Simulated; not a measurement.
Ga2AsP, ordered on the zincblende lattice (P-4m2) with 4 atoms a cell (r2SCAN geometry), in the program:

```cif
data_structure
_symmetry_space_group_name_H-M 'P 1'
_symmetry_Int_Tables_number 1
_cell_length_a 3.9313
_cell_length_b 3.9313
_cell_length_c 5.5532
_cell_angle_alpha 90.000
_cell_angle_beta 90.000
_cell_angle_gamma 90.000
_cell_volume 85.83
loop_
_atom_site_label
_atom_site_type_symbol
_atom_site_fract_x
_atom_site_fract_y
_atom_site_fract_z
_atom_site_occupancy
P1 P 0.00000 0.00000 0.00000 1
Ga1 Ga 0.00000 0.50000 0.75853 1
As1 As 0.50000 0.50000 0.50000 1
Ga2 Ga 0.50000 0.00000 0.24147 1
```

G0W0@PBE with 322 empty bands, a screening cutoff of 140 eV and a 4×4×2 mesh (PAW, contour deformation) gives 1.673 eV over the mesh points, from a PBE gap of 1.076 eV; it sums over 345 bands with 319 plane waves in the screening and a wave cutoff of 420 eV. The G0W0 figures hold for the stated bands, cutoff and mesh and aren't extrapolated. All values are calculated for a non-magnetic cell, which may be hypothetical.

Question: Estimate the gap with empty bands 593, screening cutoff 210 eV.

Answer: 1.711 eV (+0.038 eV), from a Kohn-Sham gap of 1.076 eV.

Question: Estimate the gap with frequency model Godby-Needs pole.

Answer: 1.657 eV (-0.016 eV), from a Kohn-Sham gap of 1.076 eV.

Question: Estimate the gap with empty bands 139, screening cutoff 80 eV.

Answer: 1.569 eV (-0.104 eV), from a Kohn-Sham gap of 1.076 eV.

Question: Estimate the gap with potentials of the kind norm-conserving.

Answer: 1.677 eV (+0.004 eV), from a Kohn-Sham gap of 1.069 eV.

The runs are scalar-relativistic, without spin-orbit coupling.

With a shallow d shell on the cation, G0W0 converges slowly in bands and cutoff, so these values are in doubt.

Timing: 5 timed runs behind this (inputs of 4 atoms) took 36 s to 11 min of wall time each (median 3.2 min), on 2 threads of Arm Neoverse V1. Launch command: `dft run input.yaml --threads 2 --pin off --max-ram 3686MiB --backend cpu --events-out ev --progress --plain --runs-dir out`. The hosts were shared with other jobs. The program was a development build.
